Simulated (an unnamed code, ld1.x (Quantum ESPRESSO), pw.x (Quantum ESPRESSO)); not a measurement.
**titanium: does the TM potential hold in the solid?**

```
Element                 : titanium (Ti)
Generator               : ld1.x (Quantum ESPRESSO) 7.5
Type                    : norm-conserving Troullier–Martins (Kleinman–Bylander form)
Functional              : LDA (PW92)
Relativity              : scalar-relativistic
Frozen core             : [Ar]
Valence charge          : 4
Reference configuration : 3d2 4s2 4p0
Partial waves           : 4p (bound, empty): rc 3.05 bohr; 3d (bound): rc 1.15 bohr; 4s (bound): rc 2.65 bohr
Local potential         : the s channel
Core correction         : Bessel-smoothed model core inside 1.20 bohr
```

Atomic tests: cutoffs needed: 120 Ry and 140 Ry (the cutoffs (Ry, on a coarse ladder) from which the occupation-weighted sum of valence levels, in a spherical-Bessel basis at the reference potential, stays within 10 and 1 mRy of its value at 400 Ry); ghost test: no extra level below or beside the all-electron valence levels (p, d, s, f tested) (spherical-Bessel basis up to 400 Ry, 20 bohr box); configuration tests: 4 of 9 tests not solved or not reliable.

Crystal test: bcc Ti in pw.x 7.5, no spin, 15³ k-points, Fermi–Dirac smearing 0.01 Ry, cutoffs 170/680 Ry. The reference is all-electron LAPW (unnamed code) with the same functional, mesh and smearing; V0 and B0 come from Birch–Murnaghan fits to the pressures at five volumes. Errors are pseudo minus all-electron; Δ is the rms difference of the E(V) curves that follow from these fits, minima aligned, over ±6 % about the mean V0. Mesh and smearing are coarse, so the numbers serve the comparison and aren't converged zero-temperature values; the lattice is a test structure that the element need not adopt.

```tsv
V (Å³/atom)	P all-electron (GPa)	P pseudo (GPa)
15.124	6.96	20.29
15.522	3.47	15.56
15.920	0.34	11.32
16.318	-2.48	7.52
16.716	-5.00	4.11
```

All-electron: a0 = 3.173 Å (V0 = 15.97 Å³/atom), B0 = 117.6 GPa.

Pseudopotential: mean pressure error (GPa): +11.10. The pressure does not cross zero within the volumes sampled, so no fit is given. The largest radius (3.05 bohr) exceeds half the bond length (2.59 bohr), so the spheres overlap, which is one possible source of error among others. This is a poor potential for the solid. Atomic configuration tests: 4 of 9 tests not solved or not reliable.

Task: At the middle volume, how do free energy and pressure move when the wave cutoff is lowered (ecutrho kept at four times it)?

Result:

```tsv
cutoff (Ry)	shift of F (meV/atom)	shift of P (GPa)
76	+2516.8	-73.65
102	+377.7	-20.56
136	+10.2	-1.31
```

The run at the middle volume (120 k-points, 7 iterations) took about 41 s on one core of a shared host (Neoverse-V2, 96 threads, 742 GiB, load 52).
